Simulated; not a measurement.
## ZrTlCd, a known structure type with other elements, at an estimated volume

```
Cd Tl Zr
1.0
     8.27838    0.34144    0.00303
     0.20398    4.28889    0.03494
     0.00316    0.06090    8.42285
Cd Tl Zr
4 4 4
Direct
  0.83845 0.76056 0.40970
  0.65398 0.24011 0.91472
  0.33901 0.74667 0.08799
  0.15815 0.25582 0.58970
  0.49271 0.75166 0.67232
  0.00411 0.25647 0.16604
  0.99998 0.74854 0.82187
  0.49634 0.24645 0.32575
  0.69156 0.74306 0.09746
  0.80358 0.22057 0.58913
  0.19229 0.74758 0.40069
  0.30447 0.23452 0.89626
```

The numbers come from plane-wave PAW DFT: r2SCAN, no spin polarisation, 500 eV, 2×4×2 (shifted by 0.5, 0, 0 steps) k points, fermi-dirac occupations (width 0.1 eV). Nothing was relaxed.

Is it stable against the elements?

0.48 eV an atom against the elements' usual phases (free molecules for gases, crystals otherwise, with no correction for O₂ or N₂), so at this geometry it isn't bound against them. Relaxing would lower it.

Which atom feels the largest force, and which way?

The largest is on Zr10: 2.76 eV/Å, components (-0.60, 1.77, 2.03). It makes 166° with the line to a nearest neighbour, Cd1 at 2.50 Å, pointing away from it.

Give the Bader charges.

Bader charges in e: Zr +1.27, Tl -0.44, Cd -0.87 to -0.80. In the mean Zr gives up most and Cd takes most.

Is there a gap?

It is a metal, with about 10 states/eV a cell as the mean within 0.25 eV of the Fermi level, mostly Zr d (65 %) and Tl p (22 %).

Origin: a known structure type with other elements, at an estimated volume, so it need not be a known compound. Caveats: the k mesh is coarse if the cell is a metal; atoms or cell far from equilibrium.

The run behind this (12 atoms in its input) took 4.2 min (wall time) on one thread (processor not recorded). The program was a development build.
